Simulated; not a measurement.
Computed with DFT PBE, scalar-relativistic, plane waves, PAW, and for the lanthanide a 4f-in-core norm-conserving potential. Settings: cutoff 690 eV, Γ-centred meshes spaced at most about 0.3 Å⁻¹, and about 0.25 Å⁻¹ or finer for metals (2π included), Gaussian smearing. No spin polarisation.

These are static total energies at zero pressure.

**Question.** Which of these relaxed structures of SmSi₄ is the lowest in energy?
A.

```cif
data_structure
_symmetry_space_group_name_H-M 'P-6m2'
_symmetry_Int_Tables_number 187
_cell_length_a 3.9883
_cell_length_b 3.9883
_cell_length_c 8.5888
_cell_angle_alpha 90.000
_cell_angle_beta 90.000
_cell_angle_gamma 120.000
_cell_volume 118.31
loop_
_atom_site_label
_atom_site_type_symbol
_atom_site_symmetry_multiplicity
_atom_site_Wyckoff_symbol
_atom_site_fract_x
_atom_site_fract_y
_atom_site_fract_z
_atom_site_occupancy
Sm1 Sm 1 b 0.00000 0.00000 0.50000 1
Si1 Si 2 i 0.66667 0.33333 0.27686 1
Si2 Si 1 a 0.00000 0.00000 0.00000 1
Si3 Si 1 e 0.66667 0.33333 0.00000 1
```

B.

```cif
data_structure
_symmetry_space_group_name_H-M 'Im-3m'
_symmetry_Int_Tables_number 229
_cell_length_a 6.3024
_cell_length_b 6.3024
_cell_length_c 6.3024
_cell_angle_alpha 90.000
_cell_angle_beta 90.000
_cell_angle_gamma 90.000
_cell_volume 250.33
loop_
_atom_site_label
_atom_site_type_symbol
_atom_site_symmetry_multiplicity
_atom_site_Wyckoff_symbol
_atom_site_fract_x
_atom_site_fract_y
_atom_site_fract_z
_atom_site_occupancy
Sm1 Sm 2 a 0.00000 0.00000 0.00000 1
Si1 Si 8 c 0.25000 0.25000 0.25000 1
```

C.

```cif
data_structure
_symmetry_space_group_name_H-M 'P-6m2'
_symmetry_Int_Tables_number 187
_cell_length_a 3.8802
_cell_length_b 3.8802
_cell_length_c 15.0408
_cell_angle_alpha 90.000
_cell_angle_beta 90.000
_cell_angle_gamma 120.000
_cell_volume 196.12
loop_
_atom_site_label
_atom_site_type_symbol
_atom_site_symmetry_multiplicity
_atom_site_Wyckoff_symbol
_atom_site_fract_x
_atom_site_fract_y
_atom_site_fract_z
_atom_site_occupancy
Sm1 Sm 1 e 0.66667 0.33333 0.00000 1
Sm2 Sm 1 d 0.33333 0.66667 0.50000 1
Si1 Si 2 h 0.33333 0.66667 0.86701 1
Si2 Si 2 g 0.00000 0.00000 0.36138 1
Si3 Si 2 i 0.66667 0.33333 0.79926 1
Si4 Si 2 h 0.33333 0.66667 0.29904 1
```

D.

```cif
data_structure
_symmetry_space_group_name_H-M 'I4/mmm'
_symmetry_Int_Tables_number 139
_cell_length_a 8.6789
_cell_length_b 8.6789
_cell_length_c 3.3082
_cell_angle_alpha 90.000
_cell_angle_beta 90.000
_cell_angle_gamma 90.000
_cell_volume 249.19
loop_
_atom_site_label
_atom_site_type_symbol
_atom_site_symmetry_multiplicity
_atom_site_Wyckoff_symbol
_atom_site_fract_x
_atom_site_fract_y
_atom_site_fract_z
_atom_site_occupancy
Sm1 Sm 2 b 0.00000 0.00000 0.50000 1
Si1 Si 8 j 0.84558 0.50000 0.00000 1
```

**Answer.** C. The next of these, A, lies 0.53 eV/atom higher. Forms: C P-6m2; A P-6m2; D I4/mmm; B Im-3m. Counting Si atoms around Sm (those within 1.25 times the shortest such distance or 1.15 times the sum of covalent radii): C has Sm 8; A has Sm 6; D has Sm 4; B has Sm 8. C holds Si–Si nets (shortest 2.43 Å); A holds Si–Si nets (shortest 2.30 Å); D holds Si–Si chains (shortest 2.52 Å) (bonds between like non-metal atoms; other contacts aren't counted). Origin: A, B and D, invented; C, invented, then shaken at random and relaxed again. Shaken at random and relaxed again, A falls into C, 0.53 eV/atom lower, so it is a saddle point or a shallow minimum.

Cells without such a test can be saddle points. Some types were kept out of the candidates beforehand, so the set may lack a known form.

The lanthanide is trivalent by construction, without f bands, f moments or other valences.
